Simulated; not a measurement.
**Structure search for Sn₂GeSe₂**

Computed with DFT PBE, scalar-relativistic, plane waves, PAW. All cells share a 420 eV cutoff and Γ-centred k meshes spaced at most about 0.3 Å⁻¹ (about 0.25 or finer for metals, 2π included). No spin polarisation.

Formation energies are uncorrected and refer to the elements' standard structures at the same level. The references include grey tin.

Temperature and zero-point effects are left out. The comparison covers the computed candidates alone. For metals, differences of a few meV/atom aren't resolved. The zero gap of I4/mmm at 27.9 Å³/atom, P6/mmm may come from the functional, which often closes small gaps. The reference form of Se is held partly by dispersion forces, which this level lacks.

Invented guesses were relaxed alike, and ends that match in structure were merged. ΔE counts from the first row. Coordination counts Ge or Se atoms around Sn (for each partner element, those within 1.25 times its shortest distance or 1.15 times the sum of covalent radii, where it is the nearest in units of that sum or under 1.3; the shortest distance is added where it is long for a bond; a slash parts the counts of unlike sites). The ends were matched against large subsets of the Crystallography Open Database and the Materials Project, so a missing match doesn't prove that a structure is unreported.

| # | reached from | type and space group | atoms | Å³/atom | coordination | ΔE (meV/atom) | gap on mesh (eV) | in databases |
| --- | --- | --- | --- | --- | --- | --- | --- | --- |
| 1 | YbZn2Sb2 type (P-3m1) | P-3m1 (No. 164) | 5 | 25.6 | Sn 3 | 0 | 0.00 | no match |
| 2 | Sr2ZnAs2 type (P-6m2) | P-6m2 (No. 187) | 5 | 26.5 | Sn 9 from 3.2 Å | 154 | 0.00 | no match |
| 3 | HoGe2Rh2 type (I4/mmm) | I4/mmm (No. 139) | 5 | 27.9 | Sn 5 | 191 | 0.00 | no match |
| 4 | TmSi2Ru2 type (I4/mmm) | I4/mmm (No. 139) | 5 | 27.9 | Sn 4 | 225 | 0.00 | no match |
| 5 | random cell | P6/mmm (No. 191) | 5 | 27.3 | Sn 2 | 318 | 0.00 | no match |
| 6 | BaP2Pd2 type (P4/mmm) | P4/mmm (No. 123) | 5 | 26.9 | Sn 4 from 3.2 Å | 326 | 0.00 | no match |
| 7 | random cell | P4/mmm (No. 123) | 5 | 35.3 | Sn 2/4 | 334 | 0.00 | no match |

The lowest: Space group P-3m1 (No. 164), trigonal, a = 3.908 Å, c = 9.677 Å. Around Sn lie 3 Se at 2.97 Å and 3 Sn at 3.32 Å; around Ge lie 6 Se at 2.81 Å; Se has 3 Ge at 2.81 Å and 3 Sn at 2.97 Å. Its energy over the elements is −0.13 eV/atom. Whether it is stable depends on the other phases of the system, which aren't compared here. An observed structure of this formula, if there is one, may be missing.

```xyz
5
Lattice="3.9084 0.0000 0.0000 -1.9542 3.3848 0.0000 0.0000 0.0000 9.6772" Properties=species:S:1:pos:R:3 pbc="T T T"
Sn    1.9542    1.1283    3.6185
Sn    0.0000    2.2565    6.0588
Ge    0.0000    0.0000    0.0000
Se    1.9542    1.1283    7.9969
Se    0.0000    2.2565    1.6803
```

The second: Space group P-6m2 (No. 187), hexagonal, a = 4.986 Å, c = 6.153 Å. Around Sn lie 2 Sn at 3.02–3.14 Å, 6 Se at 3.25–3.28 Å and 3 Ge at 3.28 Å; Ge is surrounded by 3 Se at 2.88 Å, 2 Se at 3.08 Å and 6 Sn at 3.28 Å; around Se on its first site lie 2 Ge at 3.08 Å and 6 Sn at 3.25 Å; Se on its second site is surrounded by 3 Ge at 2.88 Å and 6 Sn at 3.28 Å. Counting Ge or Se atoms around Sn, the first has Sn 3 and the second has Sn 9 from 3.2 Å. Cells relaxed within their symmetry can be saddle points. Some candidate types were left out of the draw beforehand, so a known form may be missing.
